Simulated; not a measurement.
# CsCl-type PaTe

Method: PBE, scalar-relativistic; collinear spin; PAW, 420 eV, 4×7×7 k-mesh, Gaussian smearing of 0.05 eV; PAW files: the program's generated set soft_2.

```
CELL_PARAMETERS angstrom
7.47294 0.00000 0.00000
0.00000 3.73647 0.00000
0.00000 0.00000 3.73647
ATOMIC_POSITIONS crystal
Pa 0.00000 0.00000 0.00000
Te 0.25000 0.50000 0.50000
Pa 0.50000 0.00000 0.00000
Te 0.75000 0.50000 0.50000
```

This is a trial structure: such lanthanide and actinide compounds mostly take the rock-salt structure.

Starting moments: Pa 0.9 μB on each such atom, all parallel.

The run ends ferromagnetic, with site spin moments Pa 0.78 μB.

The cell above (space group Pm-3m at a tolerance of 0.05 Å) comes from a relaxation within its symmetry on a finer mesh. All atoms were then moved at random (spread 0.05 Å) and the cell was relaxed without symmetry at fixed volume.

Q: Is the structure a local minimum under this test?

A: It returns: the energy ends within 0.1 meV/atom of the undisturbed cell and space group Pm-3m is found again (tolerance 0.05 Å). The test covers only distortions that fit this cell.

(step (a selection, trial steps included), E − E(end) (meV/atom)): (1, 8.2), (2, 8.8), (3, 0.0), (4, 0.0)

No spin–orbit coupling, a notable omission for heavy elements. Site moments are of spin, integrated over atomic spheres. Only parallel moments were tried, so the real magnetic order may be another. The k-mesh is coarse, so small energy differences aren't converged.

Wall times with 4 atoms in the input, where recorded: PBE single point, 23 s; PBE fixed-volume relaxation, 5.2 min. They ran on 2 threads (processor not recorded). The times give a sense of scale, and aren't a controlled comparison. The program was a development build.
